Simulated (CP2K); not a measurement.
CuO:

```
Cu O
1.0
     3.28802    0.00000    0.00000
    -1.64401    2.84751    0.00000
     0.00000    0.00000    5.38502
Cu O
2 2
Cartesian
  1.6440 0.9492 0.0000
  0.0000 1.8983 2.6925
  1.6440 0.9492 3.3667
  0.0000 1.8983 0.6742
```

Measurements of this composition are mostly on another form, of space group No. 15.

Base run:

```yaml
Program: CP2K 2026.2
Functional: PBEsol
Potentials_or_basis: POTENTIAL_UZH Cu GTH-PBE-q11, O GTH-PBE-q6; TZVP-MOLOPT-PBE-GTH basis
Density_cutoff: 11565 eV
k_mesh: 9 × 9 × 5
Occupations: fermi-dirac, width 0.05 eV
Spin: no spin polarisation
```

Its results: band gap on the k mesh none (metal or under the smearing width); pressure -13.2 GPa; largest force 0.084 eV/Å.

Question: After a change of settings the same cell gave: band gap on the k mesh none (metal or under the smearing width); pressure -7.5 GPa; largest force 0.083 eV/Å. Which change was it?
A. functional from PBEsol to PBE
B. functional from PBEsol to TASK
C. functional from PBEsol to LDA
D. functional from PBEsol to WC

Answer: A.

PBE binds less tightly than PBEsol, so the same cell stands under more pressure.

Caveats: the basis of atomic orbitals isn't converged, which shifts pressures, moduli and gaps; the run has no spin polarisation; semilocal functionals often make such compounds metallic where correlation or magnetic order opens a gap, which also shifts bond lengths; the potentials were made for another functional, which shifts forces and pressure (some runs).

Time and hardware: 7 timed runs behind this (inputs of 4 atoms) took 62 s to 3.2 min of wall time each (median 74 s), on 2 MPI ranks of Arm Neoverse V2. Of these: LDA band structure, 62 s; WC band structure, 69 s; PBEsol band structure, 70 s; PBE band structure, 74 s; TASK band structure, 3.2 min. The times give a sense of scale, and aren't a controlled comparison. The hosts were shared, so the times are rough.
